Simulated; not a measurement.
A generator proposed this cell of Si2Sn3.

```
Si Sn
1.0
     3.20060    0.00000    0.00000
    -1.60030    2.77180    0.00000
     0.00000    0.00000   25.83731
Si Sn
4 6
Cartesian
  0.0000 1.8479 16.7943
  0.0000 1.8479 6.4593
  1.6003 0.9239 19.3780
  1.6003 0.9239 9.0431
  0.0000 1.8479 21.9617
  0.0000 1.8479 1.2919
  0.0000 1.8479 11.6268
  1.6003 0.9239 24.5454
  1.6003 0.9239 3.8756
  1.6003 0.9239 14.2105
```

Theory: DFT PBE, scalar-relativistic, plane waves, PAW. Settings: cutoff 420 eV, Γ-centred mesh 6×6×1 on the computed 10-atom cell, Gaussian smearing of 0.10 eV; no spin polarisation.

Formation energies are uncorrected and refer to the elements' standard structures at the same level. The references include grey tin.

**Question.** What does a single point on this coarse mesh give?

**Answer.** The pressure is 1.9 GPa (the mean over three directions, positive in compression), the largest force is 1.14 eV/Å, and the energy is +0.58 eV/atom against the elements. The shortest distance is 3.18 Å.

**Question.** Is it a good guess?

**Answer.** A rough one: relaxing gains about 0.38 eV/atom (the start's value is from the coarse mesh, so the gain is rough) in 22 ionic steps and ends at +0.21 eV/atom on the finer mesh. The symmetry stays P-3m1 (No. 164). The volume per atom grows by 6.7 %, from 22.9 to 24.5 Å³. The shortest distance goes from 3.18 Å (Si–Sn, Si–Si and Sn–Sn) to 2.36 Å (Si–Si). The ratio c/a of the conventional cell changes by a factor of 0.72. Conventional cell: a = 3.651 Å, c = 21.195 Å. Si on its first site is surrounded by 3 Si at 2.36 Å, 3 Sn at 3.02 Å and 1 Sn at 3.25 Å; Si on its second site is surrounded by 3 Si at 2.36 Å, 3 Sn at 3.03 Å and 1 Sn at 3.23 Å; Sn on its first site has 3 Si at 3.03 Å, 1 Si at 3.25 Å, 3 Sn at 3.34 Å and 6 Sn at 3.65 Å; 2 more sites not described.

The last run used a 12×12×2 mesh (in the run's order of axes) for its 10-atom cell and Gaussian smearing of 0.10 eV. The relaxation can't lower the symmetry of the start, and the grade says only how near the guess is to its own end. Symmetry constrained the relaxation, so the result can be a saddle point. Another cell of Si2Sn3 relaxed alike, in R-3m, lies 15 meV/atom lower, so this cell isn't the stable form at this level.

Wall time of the runs, where recorded: PBE single point (10 atoms), 15 s; PBE cell relaxation (3 runs, 5 to 10 atoms), 4.2 to 9 min each. They ran on one thread of Intel Xeon at 2.5 GHz (Skylake/Cascade Lake). Launch command: `dft run input.yaml --threads 1 --pin off --max-ram 2560MiB --backend cpu --events-out ev --progress --plain --runs-dir out`. The times give a sense of scale, and aren't a controlled comparison. The hosts were shared, so the times are rough. The program was a development build.
